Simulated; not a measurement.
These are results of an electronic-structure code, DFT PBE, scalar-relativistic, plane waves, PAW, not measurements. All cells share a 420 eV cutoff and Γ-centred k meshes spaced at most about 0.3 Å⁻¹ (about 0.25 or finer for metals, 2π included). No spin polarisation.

Temperature and zero-point effects are left out.

Compare these two cells of Y₂AlGe₄, each relaxed at this level.

A.

```
CELL_PARAMETERS angstrom
6.10689 0.00000 0.00000
0.00000 6.10689 0.00000
0.00000 0.00000 8.23450
ATOMIC_POSITIONS crystal
Y 0.50000 0.00000 0.25000
Y 0.50000 0.00000 0.75000
Y 0.00000 0.50000 0.25000
Y 0.00000 0.50000 0.75000
Al 0.00000 0.00000 0.25000
Al 0.00000 0.00000 0.75000
Ge 0.73123 0.73123 0.00000
Ge 0.78464 0.78464 0.50000
Ge 0.26877 0.26877 0.00000
Ge 0.21536 0.21536 0.50000
Ge 0.21536 0.78464 0.00000
Ge 0.26877 0.73123 0.50000
Ge 0.78464 0.21536 0.00000
Ge 0.73123 0.26877 0.50000
```

B.

```
CELL_PARAMETERS angstrom
5.90960 0.00000 0.00000
-2.95480 5.11787 0.00000
0.00000 0.00000 4.97920
ATOMIC_POSITIONS crystal
Y 0.33333 0.66667 0.00000
Y 0.66667 0.33333 0.00000
Al 0.00000 0.00000 0.50000
Ge 0.50000 0.00000 0.50000
Ge 0.00000 0.50000 0.50000
Ge 0.50000 0.50000 0.50000
Ge 0.00000 0.00000 0.00000
```

Problem. Which is lower in energy, and by how much?

Solution. A is lower, by 148 meV/atom. A has space group P4_2/mcm (No. 132), 21.9 Å³/atom and no gap on its mesh; B has space group P6/mmm (No. 191), 21.5 Å³/atom and no gap. Counting Ge atoms around Al and Y (those within 1.25 times the shortest such distance or 1.15 times the sum of covalent radii; a plus sign parts nearer from farther groups), A has Y 8, Al 4+4 and B has Y 6+3, Al 2+6. In A, Y has 8 Ge at 2.99–3.00 Å and 2 Al at 3.05 Å; Al is surrounded by 4 Ge at 2.77 Å, 4 Y at 3.05 Å and 4 Ge at 3.10 Å; around Ge on its first site lie 2 Ge at 2.97 Å, 4 Y at 2.99 Å, 2 Al at 3.10 Å and 2 Ge at 3.17 Å; 1 more site not described. In B, Y is surrounded by 6 Ge at 3.02 Å, 3 Y at 3.41 Å and 3 Ge at 3.41 Å; around Al lie 2 Ge at 2.49 Å and 6 Ge at 2.95 Å; Ge on a site of symmetry mmm has 4 Ge at 2.95 Å, 2 Al at 2.95 Å, 4 Y at 3.02 Å and 4 Ge at 3.86 Å; 1 more site not described. Origin: A, invented, then shaken at random and relaxed again; B, invented.

Cells relaxed within their symmetry can be saddle points.
